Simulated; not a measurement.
The calculation used DFT PBE, scalar-relativistic, plane waves, PAW. All cells share a 420 eV cutoff and Γ-centred k meshes spaced about 0.3 Å⁻¹ or finer (0.25 for metals, 2π included). No spin polarisation.

These are static total energies at zero pressure.

Two relaxed structures of Mg₃CdSe₄:

A. Space group I-42m (No. 121), tetragonal, a = 6.044 Å, c = 12.083 Å. Mg on a site of symmetry -4 has 4 Se at 2.60 Å; around Mg on a site of symmetry -42m lie 4 Se at 2.59 Å; Cd is surrounded by 4 Se at 2.68 Å; Se has 3 Mg at 2.59–2.60 Å and 1 Cd at 2.68 Å.

B. Space group Pmn2_1 (No. 31), orthorhombic, a = 8.568 Å, b = 7.419 Å, c = 6.947 Å. Around Mg on a site of symmetry 1 lie 4 Se at 2.59–2.60 Å; Mg on a site of symmetry m has 4 Se at 2.59–2.60 Å; Cd has 4 Se at 2.68–2.69 Å; around Se on a site of symmetry m lie 3 Mg at 2.59–2.60 Å and 1 Cd at 2.69 Å; Se on a second site of symmetry m has 3 Mg at 2.60 Å and 1 Cd at 2.68 Å; 1 more site not described.

**Question.** Which form is favoured at zero pressure, and by what margin per atom?

**Answer.** They are level within the accuracy (3 meV/atom apart, with B the lower in these runs). A has Mg and Cd ordered on zinc blende sites, space group I-42m (No. 121), 27.6 Å³/atom and a gap of 1.97 eV on its mesh; B has Mg and Cd ordered on wurtzite sites, space group Pmn2_1 (No. 31), 27.6 Å³/atom and a gap of 2.03 eV. Both come from trial cells of a structure search.

Kohn–Sham gaps at this level usually fall short of measured ones. With atoms moved at random, A and B came back.

Of two of the runs behind this (PBE cell relaxation; inputs of 8 to 16 atoms), the shorter took 82 s of wall time and the longer 5.6 min, on one thread of Intel Xeon Platinum 8559C (Emerald Rapids). Launch command: `dft run input.yaml --threads 1 --pin off --max-ram 2560MiB --backend cpu --events-out ev --progress --plain --runs-dir out`. The hosts were shared with other jobs. The program was a development build.
